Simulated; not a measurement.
Zn started on an Al site next to a N vacancy in wurtzite AlN, 95 atoms, charge +2

All numbers come from an electronic-structure code (PAW, plane waves, no spin–orbit coupling) at the single k point (¼, ¼, ¼) without its symmetry partners. The atoms were relaxed with PBEsol in a fixed cell; other functionals are single points on those atoms unless said otherwise. The valence top and gap of the host come from its small cell on a dense mesh, with the band extrema sought between the mesh points, lined up by the mean potential, PBEsol gap 4.09 eV, HSE06 gap 5.54 eV. The charge correction uses an assumed dielectric constant of 8.5.

Cell: a = 9.341 Å, b = 10.787 Å, c = 9.967 Å, α = 90.00°, β = 90.00°, γ = 90.00°.

Nearest atoms after relaxation, from the placed atom (for vacancies from the middle of the vacant sites): N at 1.92 Å, N at 1.93 Å, N at 1.95 Å, Al at 2.86 Å, Al at 2.89 Å, Al at 2.91 Å, Al at 2.92 Å, Al at 3.13 Å.

Chemical potentials μ are those of reference phases of the elements at zero temperature by the same functional (the usual solids, diamond for C, grey Sn, and the molecules H2, N2, O2, F2, Cl2, Br2 and S8).

```
functional  E(defect) − E(host) − Σ nμ + q·E_VBM (eV)  monopole (eV)  alignment (eV)  formation energy at E_F = VBM (eV)  moment (μB)             wall time, shared host
    PBEsol                                       4.24           0.95           -0.44                                4.75  0 (no spin)  11 s on NVIDIA GB300 (relaxation)
     HSE06                                       2.83           0.95           -0.41                                3.37  0 (no spin)               29 s on NVIDIA GB300
```

HSE06 one-electron levels near the gap (the ten most localised at most), from the host's valence top, not corrected for the charge's images:

| level (eV) | spin | filling | atoms sharing it | element of the atom with most weight |
| --- | --- | --- | --- | --- |
| -0.24 | both | 2.00 | 48.4 | spread |
| -0.18 | both | 2.00 | 50.4 | spread |
| -0.09 | both | 2.00 | 41.2 | spread |
| 0.00 | both | 2.00 | 15.5 | N |
| 0.12 | both | 2.00 | 19.6 | N |
| 3.19 | both | 0.00 | 9.6 | Al |

All elements are taken at their own reference at once; growth conditions shift these energies, within the limits that competing phases set.

One k point and a cell of this size can leave errors of several tenths of an eV in such numbers.
